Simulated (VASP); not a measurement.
Runs of VASP 6.6.1 on AlAs. Symmetry: Imm2, No. 44, orthorhombic system. Conventional cell: a = 4.013 Å, b = 4.152 Å, c = 5.676 Å, α = 90.00°, β = 90.00°, γ = 90.00°. Around Al (site symmetry mm2) lie 4 As at 2.46 to 2.51 Å. As (site symmetry mm2) is surrounded by 4 Al at 2.46 to 2.51 Å. The cell was built by a generator and isn't the measured one.

```tsv
task	level	spin	cell	k mesh	cutoff (eV)	grid for exact exchange (PRECFOCK)	screening parameter	gap on the mesh (eV)	pressure (GPa)	largest force (eV/Å)
band structure	PBE	non-collinear, zero start, SOC	Imm2, 23.64 Å³/atom	8 × 6 × 8	520	-	-	-	-0.2	0.24
band structure	PBE	off	Imm2, 23.64 Å³/atom	8 × 6 × 8	520	-	-	1.37	-0.2	0.24
electrostatic potential	PBE	off	Imm2, 23.64 Å³/atom	8 × 6 × 8	520	-	-	1.37	-0.2	0.24
band structure	HSE06	off	Imm2, 23.64 Å³/atom	5 × 4 × 5	520	Fast	0.2 1/A	2.03	-2.3	(a)
relaxation of cell and atoms	PBE	off	relaxed	8 × 6 × 8	600	-	-	1.41	0.0	-
```

Alike in all rows: potentials or basis VASP PAW PBE potentials, release 64 (Al, As); smearing gaussian 0.02 eV.

**Question.** Fill in the values left out.

**Answer.** (a) 0.22.

Caveats: the PAW data sets were made with another functional, which shifts forces and pressure a little (some runs); the run breaks the cell's symmetry a little (some runs).

A k mesh can miss the band edges, and rows without SOC leave out spin-orbit coupling on As.

Cost: 5 timed runs behind this (inputs of 4 atoms) took 14 s to 11 min of wall time each (median 33 s), on 4 MPI ranks of Intel Xeon 6975P-C (Granite Rapids). Of these: PBE band structure, 24 s; PBE cell relaxation, 33 s; PBE band structure with spin-orbit coupling, 2.8 min; HSE06 band structure, 11 min. Launch command of the longest: `mpirun -np 4 vasp_std > vasp.out`. Each time covers all that its run computed. The hosts were shared with other jobs.
